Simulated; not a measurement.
# AgO: a single-point run

Wanted: a converged single-point run for AgO, and a check of what comes out. The structure is shown as the input types it.

Computed with an electronic-structure code (DFT, r2SCAN, all-electron LAPW, scalar-relativistic, unless a step's input says otherwise).

**1. The starting structure**

The structure is cubic, space group F-43m (No. 216). The conventional cell has a = 4.816 Å, b = 4.816 Å, c = 4.816 Å, α = 90.00°, β = 90.00°, γ = 90.00°. Ag (site symmetry -43m) is surrounded by 4 O at 2.09 Å. O (site symmetry -43m) has 4 Ag at 2.09 Å as nearest neighbours.

Structure file:

```cif
data_structure
_symmetry_space_group_name_H-M 'F-43m'
_symmetry_Int_Tables_number 216
_cell_length_a 4.8160
_cell_length_b 4.8160
_cell_length_c 4.8160
_cell_angle_alpha 90.000
_cell_angle_beta 90.000
_cell_angle_gamma 90.000
_cell_volume 111.70
loop_
_atom_site_label
_atom_site_type_symbol
_atom_site_symmetry_multiplicity
_atom_site_Wyckoff_symbol
_atom_site_fract_x
_atom_site_fract_y
_atom_site_fract_z
_atom_site_occupancy
Ag1 Ag 4 a 0.00000 0.00000 0.00000 1
O1 O 4 d 0.25000 0.25000 0.75000 1
```

**2. Running it**

The input, input.yaml:

```yaml
crystal:
  lattice:
    - [0.0, 2.408, 2.408]
    - [2.408, 0.0, 2.408]
    - [2.408, 2.408, 0.0]
  atoms:
    - { symbol: Ag, position: [0.0, 0.0, 0.0] }
    - { symbol: O, position: [0.25, 0.25, 0.25] }
kpoints:
  mp_grid: { grid: [1, 1, 1] }
  band_path:
    path:
      - [0.0, 0.0, 0.0]
      - [-0.5, -0.5, 0.0]
      - [-0.375, -0.375, 0.25]
      - [-0.375, 0.0, 0.375]
      - [0.0, 0.0, 0.0]
      - [0.0, 0.0, 0.5]
      - [-0.5, -0.25, 0.25]
      - [-0.5, -0.5, 0.0]
    npoints: 14
scf:
  occupations: { method: fermi_dirac, width: 0.03 }
  max_iter: 50
hamiltonian:
  xc: r2scan
  pseudopotentials: { kind: all_electron, lapw: { basis_error: 0.001 } }
output:
  forces: true
  stress: true
  eigenvalues: true
  populations: true
```

Started as:

```
$ dft run input.yaml --threads 1 --pin off --max-ram 2048MiB --backend cpu --events-out ev --progress --plain --runs-dir out
```

Standard output, shortened:

```text
Ag: projections on atomic orbitals take those of the free atom 1s2 2s2 2p6 3s2 3p6 3d10 4s2 4p6 4d10 5s1, of charge +0.00 (hamiltonian.pseudopotentials.projection_atoms)
O: projections on atomic orbitals take those of the free atom 1s2 2s2 2p4, of charge +0.00 (hamiltonian.pseudopotentials.projection_atoms)
LAPW: plane waves up to 10.153 Å⁻¹, error target 1.0e-3 eV per atom; small_component_spin mean_spin; O in spheres of 0.926 Å, 8 of its electrons in bands, Dirac shells []; Ag in spheres of 1.159 Å, 35 of its electrons in bands, Dirac shells []
[...]
Pseudopotentials: kind: all_electron
Pseudopotential: Ag, LAPW, valence charge 35, Koelling and Harmon's equation, gaussian nucleus
Pseudopotential: O, LAPW, valence charge 8, Koelling and Harmon's equation, gaussian nucleus
Functional definition: r2SCAN
[...]
Crystal: 2 atoms, lattice volume = 27.925 Å³
Basis set: ecut = 392.75522118479086 eV, 531 PW (Γ), exchange–correlation at level 3
Bands: 26, of which v1, the nominal top of the filled ones, is band 22 counted from 1 (21 counted from 0)
Symmetry: 24 space group operations
Space group: F-43m (ITA 216), of the structure as read, at distance tolerance 3.0e-5 Å
k-points: 1
[...]
SCF iter   1: F=—  HF=-146720.746184 eV  |F-HF|=—  |Δ(HF+E_count)|=         —  Δρ=1.57e-1  dr2=8.54e0  dr2_τ=1.91e1  ethr=1.99e-2  ⟨swp⟩=2.0  Hψ=150  notcnv=0
[...]
the basis was enlarged: its passes take 913.1 KiB over the memory plan, 1 of 1 planned eigensolver slots
[...]
SCF iter  17: F=-146717.341163 eV  HF=-146717.341163 eV  |F-HF|=1.36e-7  |Δ(HF+E_count)|=   7.20e-7  Δρ=1.66e-5  dr2=7.25e-8  dr2_τ=5.71e-8  ethr=2.11e-9  ⟨swp⟩=3.0  Hψ=78  notcnv=0
[...]
NSCF: frozen V_eff on 99 k-points
SCF converged after 17 iterations
Free energy (F): -146717.341163 eV
[...]
E sigma→0 (E₀):  -146717.262532 eV
Entropy (-TS):   -0.157262 eV (-78.631 meV/atom)
Fermi energy:    12.057862 eV
[...]
--- Forces (eV/Å), atoms counted from 1 ---
  atom   1  Ag     0.00000000    -0.00000000     0.00000000
  atom   2  O     -0.00000000    -0.00000000     0.00000000
[...]
--- Stress (GPa, compression-positive) ---
       33.103836       0.000000       0.000000
        0.000000      33.103836      -0.000000
        0.000000      -0.000000      33.103836
  P = ⅓ Tr σ = 33.1038 GPa (331.038 kbar)
--- Band table (eV) ---
  k-point 0: bands = ["-550.2230", "-550.2230", "-550.2230", "-498.7279", "-347.6502", "-347.6502", "-347.6502", "-347.6392", "-347.6392", "-83.5334", "-46.0432", "-46.0432", "-46.0432", "-7.9401", "4.8387", "4.8387", "4.8387", "7.1832", "7.1832", "12.0298", "12.0464", "12.0464", [...]
--- Löwdin populations: 2 sites ---
  site symbol       q [e]
     0     Ag     46.7326
     1      O      8.2034
  spilling = 0.001165 (of n_electrons = 55.000000)
```

Wall time 18 s (1 thread of Arm Neoverse V2, shared host); peak memory 0.32 GiB.

**3. A second look at the input**

The run converged and reported no error. It gives a pressure of 33 GPa, which is large; a structure far from rest gives such values too, whatever the setting.

Look at the input: kpoints.mp_grid.grid is [1, 1, 1]. One k-point can't sample the Brillouin zone of so small a cell.

Run again and compare: set kpoints.mp_grid.grid to [10, 10, 10].

**4. Second run, to compare**

Besides the cure, the input differs in scf.max_iter.

Edit input.yaml of step 2 so:

```diff
@@ -9,3 +9,3 @@
 kpoints:
-  mp_grid: { grid: [1, 1, 1] }
+  mp_grid: { grid: [10, 10, 10] }
   band_path:
@@ -23,3 +23,2 @@
   occupations: { method: fermi_dirac, width: 0.03 }
-  max_iter: 50
 hamiltonian:
```

Started as:

```
$ dft run input.yaml --threads 1 --pin off --max-ram 2048MiB --backend cpu --events-out ev --progress --plain --runs-dir out
```

Excerpt of the output:

```text
[...]
Basis set: ecut = 392.75522118479086 eV, 531 PW (Γ), exchange–correlation at level 3
[...]
k-points: 47 of 1000 (time reversal used)
[...]
SCF iter   1: F=—  HF=-146725.284857 eV  |F-HF|=—  |Δ(HF+E_count)|=         —  Δρ=1.13e-1  dr2=4.64e0  dr2_τ=3.52e0  ethr=1.08e-2  ⟨swp⟩=2.0  Hψ=7200  notcnv=0
preconditioner: auto → LDOS  [metal: Δε(μ)=0.026 eV  Ē_g=15.007 eV  σ=0.030 eV  W_gap=0.21  n_scr=14 (ndim 8)  ℏωp=29.0 eV  f_vac=0.196  D(μ)=3.00/eV (n_scr^D=50)  β→1.0]
SCF iter   2: F=—  HF=-146724.183657 eV  |F-HF|=—  |Δ(HF+E_count)|=    1.10e0  Δρ=7.63e-2  dr2=2.10e0  dr2_τ=1.49e-1  ethr=1.08e-2  ⟨swp⟩=2.0  Hψ=3338  notcnv=0
[...]
SCF iter   7: F=—  HF=-146723.344510 eV  |F-HF|=—  |Δ(HF+E_count)|=   9.88e-6  Δρ=4.08e-5  dr2=5.34e-7  dr2_τ=2.46e-6  ethr=7.52e-9  ⟨swp⟩=3.0  Hψ=3910  notcnv=0
SCF iter   8: F=-146723.344497 eV  HF=-146723.344497 eV  |F-HF|=2.58e-8  |Δ(HF+E_count)|=   1.24e-5  Δρ=8.61e-6  dr2=2.59e-8  dr2_τ=3.14e-8  ethr=1.24e-9  ⟨swp⟩=3.0  Hψ=3829  notcnv=0
[...]
SCF converged after 8 iterations
Free energy (F): -146723.344497 eV
[...]
E sigma→0 (E₀):  -146723.340664 eV
[...]
Fermi energy:    11.864606 eV
[...]
  P = ⅓ Tr σ = 14.0051 GPa (140.051 kbar)
[...]
```

Wall time 30 s (1 thread of Arm Neoverse V2, shared host); peak memory 0.4 GiB.

| run | ending | energy change | pressure (GPa) | gap (eV) | force (eV/Å) | cycles | time |
| --- | --- | --- | --- | --- | --- | --- | --- |
| first try | converged | +3.00 eV/atom | 33.1 | 0.00 | 0.00 | 17 | 18 s |
| second try | converged | 0 | 14.0 | 0.00 | 0.00 | 8 | 30 s |

**5. Summary of results**

```
          quantity                      value
         first try   converged, 17 SCF cycles
fault in the input                one k-point
        second try    converged, 8 SCF cycles
      total energy            -146723.3445 eV
          pressure                  14.01 GPa
   gap on the mesh  none (metal on this mesh)
     largest force                 0.000 eV/Å
```

What this shows: Both runs converge, but the first lies +3.00 eV/atom from the second; on mending, the pressure goes from 33.1 to 14.0 GPa. The second, on usual settings, is the one to trust of the two, though its own convergence isn't tested here. The structure is not at rest: the sound run finds 14 GPa, so these are no properties of the relaxed crystal. 
